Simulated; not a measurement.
A single-point calculation of GaAs, 4H polytype with the program, at the level PBE0. Cell and atoms come from a relaxation with r2SCAN.

The input:
```yaml
crystal:
  lattice:
    - [4.0013307763, 0.0, 0.0]
    - [-2.0006653882, 3.4652541012, 0.0]
    - [0.0, 0.0, 13.1198157037]
  atoms:
    - { symbol: Ga, position: [0.0, 0.0, 0.0003620022] }
    - { symbol: Ga, position: [0.3333333333, 0.6666666667, 0.2498574624] }
    - { symbol: Ga, position: [0.0, 0.0, 0.5003620022] }
    - { symbol: Ga, position: [0.6666666667, 0.3333333333, 0.7498574624] }
    - { symbol: As, position: [0.0, 0.0, 0.187027418] }
    - { symbol: As, position: [0.3333333333, 0.6666666667, 0.4377531173] }
    - { symbol: As, position: [0.0, 0.0, 0.687027418] }
    - { symbol: As, position: [0.6666666667, 0.3333333333, 0.9377531173] }
kpoints:
  mp_grid: { grid: [6, 6, 2] }
  band_path:
    path:
      - [0.0, 0.0, 0.0]
      - [0.5, 0.0, 0.0]
      - [0.3333333333, 0.3333333333, 0.0]
      - [0.0, 0.0, 0.5]
      - [0.5, 0.0, 0.5]
      - [0.3333333333, 0.3333333333, 0.5]
    npoints: 1
hamiltonian:
  xc: pbe0
scf:
  occupations: { method: fixed }
  n_extra_bands: 6
output:
  forces: true
  stress: true
  eigenvalues: true
```

It took 100 s on 1 × NVIDIA H100 80GB HBM3 with 2 threads of AMD EPYC 7R13 Processor (Zen 3), on a shared host, load about 2.0 per core; peak host memory 4 GiB.

Problem. What will the output look like, and what does it show?

Solution. The output, standing remarks left out:
```
scf.n_extra_bands = 6 over 56 filled bands (N_el = 112.0): the run solves 62 bands
Functional definition: PBE0
Crystal: 8 atoms, lattice volume = 181.914 Å³
Basis set: ecut = 420 eV, 3583 PW (Γ)
Symmetry: 12 space group operations
Space group: P63mc (ITA 186)
k-points: 14 of 72
[warm-up without exact exchange]
SCF iter   1: HF=-34559.286954 eV  Δρ=1.60e-3  dr2=9.10e-3
SCF iter   2: HF=-34559.286152 eV  Δρ=5.09e-4  dr2=7.77e-4
SCF iter   3: HF=-34559.286088 eV  Δρ=2.55e-4  dr2=1.51e-4
SCF iter   4: HF=-34559.286198 eV  Δρ=1.16e-4  dr2=6.88e-5
SCF iter   5: HF=-34559.286202 eV  Δρ=4.18e-5  dr2=3.03e-6
SCF 1 stopped early in 5 iterations: F = -34559.286206 eV  dr2 = 3.03e-6
[exact exchange on]
Exchange kernel: α = 0.2500, full range, Wigner–Seitz truncation, v(0) = 19084.7544 eV·Å³, q-mesh 6×6×2
SCF iter   1: HF=-34566.341539 eV  Δρ=1.21e-2  dr2=1.01e-1
preconditioner: auto → none  [insulator: Δε(μ)=1.790 eV  ℏωp=23.4 eV]
SCF iter   2: HF=-34566.276698 eV  Δρ=2.86e-3  dr2=1.22e-2
SCF iter   3: HF=-34566.329523 eV  Δρ=3.33e-3  dr2=6.98e-3
SCF iter   4: HF=-34566.328732 eV  Δρ=1.15e-3  dr2=9.85e-4
SCF iter   5: HF=-34566.330644 eV  Δρ=3.35e-4  dr2=1.58e-4
SCF iter   6: HF=-34566.330596 eV  Δρ=2.87e-5  dr2=1.33e-5
SCF 2 stopped early in 6 iterations: F = -34566.330593 eV  dr2 = 1.33e-5
hybrid outer 1: dexx = +6.474e-2 eV, tail = 3.72e-4 eV
SCF iter   1: HF=-34566.331109 eV  Δρ=7.14e-5  dr2=7.87e-6
SCF iter   2: HF=-34566.331128 eV  Δρ=5.13e-5  dr2=4.35e-6
SCF iter   3: HF=-34566.331127 eV  Δρ=2.21e-5  dr2=6.84e-7
SCF iter   4: HF=-34566.331128 eV  Δρ=8.16e-6  dr2=1.08e-7
SCF iter   5: HF=-34566.331128 eV  Δρ=2.01e-6  dr2=9.23e-9
SCF iter   6: HF=-34566.331128 eV  Δρ=1.01e-6  dr2=1.73e-9
SCF 3 converged in 6 iterations: F = -34566.331128 eV  dr2 = 1.73e-9
hybrid outer 2: dexx = +1.461e-5 eV, tail = 2.80e-7 eV, Δε = 4.71e-3 eV, ΔF = 9.09e-4 eV/Å
SCF iter   1: HF=-34566.331128 eV  Δρ=2.74e-6  dr2=8.40e-9
SCF iter   2: HF=-34566.331128 eV  Δρ=1.03e-6  dr2=1.70e-9
SCF iter   3: HF=-34566.331128 eV  Δρ=7.61e-7  dr2=7.00e-10
SCF 4 converged in 3 iterations: F = -34566.331128 eV  dr2 = 7.00e-10
hybrid outer 3: dexx = +8.015e-9 eV, tail = 1.73e-9 eV, Δε = 1.26e-4 eV, ΔF = 4.16e-5 eV/Å
hybrid SCF converged: 3 outer / 15 inner (+5 warm-up)
Free energy (F): -34566.331128 eV
Fermi energy:    7.421765 eV
--- Per-component energies (eV) ---
  E_band       = -1604.524745
  E_kinetic    = 870.336510
  E_local      = -15733.111477
  E_nonlocal   = -976.010823
  E_hartree    = 7940.189700
  E_xc         = -455.132770
  E_vxc        = -421.959782
  E_exx        = -483.785310
  E_paw        = -14962.317404
  E_vpaw       = -256.584836
  E_ewald      = -10763.590665
  E_core_change = -2.908398
--- Forces (eV/Å), atoms counted from 1 ---
  atom   1  Ga      0.00000      0.00000    -0.01178
  atom   2  Ga      0.00000      0.00000      0.00563
  atom   3  Ga      0.00000      0.00000    -0.01178
  atom   4  Ga      0.00000      0.00000      0.00563
  atom   5  As      0.00000      0.00000      0.01036
  atom   6  As      0.00000      0.00000    -0.00421
  atom   7  As      0.00000      0.00000      0.01036
  atom   8  As      0.00000      0.00000    -0.00421
--- Stress (GPa, compression-positive) ---
        0.412802       0.000000       0.000000
        0.000000       0.412802       0.000000
        0.000000       0.000000       0.367594
  P = ⅓ Tr σ = 0.3977 GPa (3.977 kbar)
```
Only the leading digits can be foreseen; the rest is this run's record.

bands.tsv, columns around the gap (it counts bands from 0):
```tsv
# k_distance	band_51	band_52	band_53	band_54	band_55	band_56	band_57	band_58	band_59
# fermi_ev = 7.421765
# [0, 0, 0] at k_distance = 0.000000
# [0.5, 0, 0] at k_distance = 0.906598
# [0.3333333333, 0.3333333333, 0] at k_distance = 1.430023
# [0, 0, 0.5] at k_distance = 2.503909
# [0.5, 0, 0.5] at k_distance = 3.410507
# [0.3333333333, 0.3333333333, 0.5] at k_distance = 3.933932
# levels_relative_to = fermi_ev
0.000	-0.732	-0.732	-0.078	0.000	0.000	1.945	2.194	2.684	3.019
0.907	-2.290	-2.267	-2.254	-1.653	-1.300	2.376	2.478	2.711	3.541
1.430	-3.637	-3.345	-2.531	-2.531	-1.861	3.557	4.357	4.357	4.717
2.504	-1.171	-0.256	-0.256	-0.256	-0.256	2.359	2.359	3.100	3.100
3.411	-2.793	-2.349	-2.349	-1.633	-1.633	2.774	2.774	3.392	3.392
3.934	-3.931	-2.648	-2.648	-2.314	-2.314	3.501	3.501	4.865	4.865
```
In order the rows are Γ, M, K, A, L, H.

PBE0 gives a direct gap of 1.94 eV at Γ. The gap is the least over the mesh and the extra points. The mean stress, +0.4 GPa, is small, and the program warns that its thresholds are loose for a hybrid's stress.

No spin polarisation and no zero-point or thermal motion; the cell was built from a prototype and may be hypothetical.

The runs are scalar-relativistic, without spin-orbit coupling.

The meshes of the hybrids are coarse, so their gaps aren't converged to the digits shown.
